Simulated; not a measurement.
Relaxed sheet of La2CO2:

```xyz
5
Lattice="3.7966 0.0000 0.0000 -1.8983 3.2880 0.0000 0.0000 0.0000 34.0000" Properties=species:S:1:pos:R:3 pbc="T T F"
La    0.0000    2.1920   18.8673
La    1.8983    1.0960   15.1327
C     0.0000    0.0000   17.0000
O     1.8983    1.0960   19.5827
O     0.0000    2.1920   14.4173
```

Computed with DFT PBE+D3(BJ), scalar-relativistic, plane waves, PAW. Plane waves to 420 eV, a k mesh through Γ of 12×12×1 on the computed 5-atom cell and Gaussian smearing (0.10 eV); no spin polarisation. The sheet is isolated along c (Coulomb cut-off).

Atoms relax at each strain; gaps are the least on the k mesh and, where one was run, the band path; stress is positive in compression; a small gap beside an unstrained semimetal counts as not resolved, since a crossing can lie between the k points. Unstrained, the gap is none (metal or semimetal) and the thickness 5.165 Å.

(1) How does it respond to biaxial strain?

Spin-orbit coupling is left out, which matters for the bands of heavy elements. Empty f levels come out too low without a Hubbard U and can form the conduction band's edge or flat bands above it. The sheet is a generated trial structure of the M2XT2 type, which may not exist.

Answers

(1) 
```json
{"strain (%)": "-4", "ΔE (meV/cell)": "222.9", "σxx (N/m)": "7.93", "σyy (N/m)": "7.93", "gap": "none (metal or semimetal)", "thickness (Å)": "5.461"}
{"strain (%)": "-2", "ΔE (meV/cell)": "52.7", "σxx (N/m)": "3.70", "σyy (N/m)": "3.70", "gap": "none (metal or semimetal)", "thickness (Å)": "5.319"}
{"strain (%)": "+2", "ΔE (meV/cell)": "55.8", "σxx (N/m)": "-3.34", "σyy (N/m)": "-3.34", "gap": "none (metal or semimetal)", "thickness (Å)": "5.008"}
{"strain (%)": "+4", "ΔE (meV/cell)": "213.8", "σxx (N/m)": "-6.15", "σyy (N/m)": "-6.15", "gap": "none (metal or semimetal)", "thickness (Å)": "4.838"}
{"strain (%)": "+7", "ΔE (meV/cell)": "599.2", "σxx (N/m)": "-9.07", "σyy (N/m)": "-9.07", "gap": "none (metal or semimetal)", "thickness (Å)": "4.526"}
```

The stresses at ±2 % give slopes of 176 (xx) and 176 N/m (yy), which are C11 + C12 and C22 + C12 of the sheet. The energy agrees: (ΔE₊ + ΔE₋)/(ε²·A) with A = 12.48 Å² is 348 N/m, against their sum of 352 N/m.

Wall-clock times with 5 atoms in the input, where recorded: PBE+D3(BJ) relaxation (5 runs), 21 to 34 s each; PBE+D3(BJ) cell relaxation, 32 s. They ran on 2 threads of Intel Xeon 6975P-C (Granite Rapids). Launch command: `dft run input.yaml --threads 2 --pin off --max-ram 4096MiB --backend cpu --events-out ev --progress --plain --runs-dir out`. Each time covers all that its run computed. The hosts were shared, so the times are rough. The program was a development build.
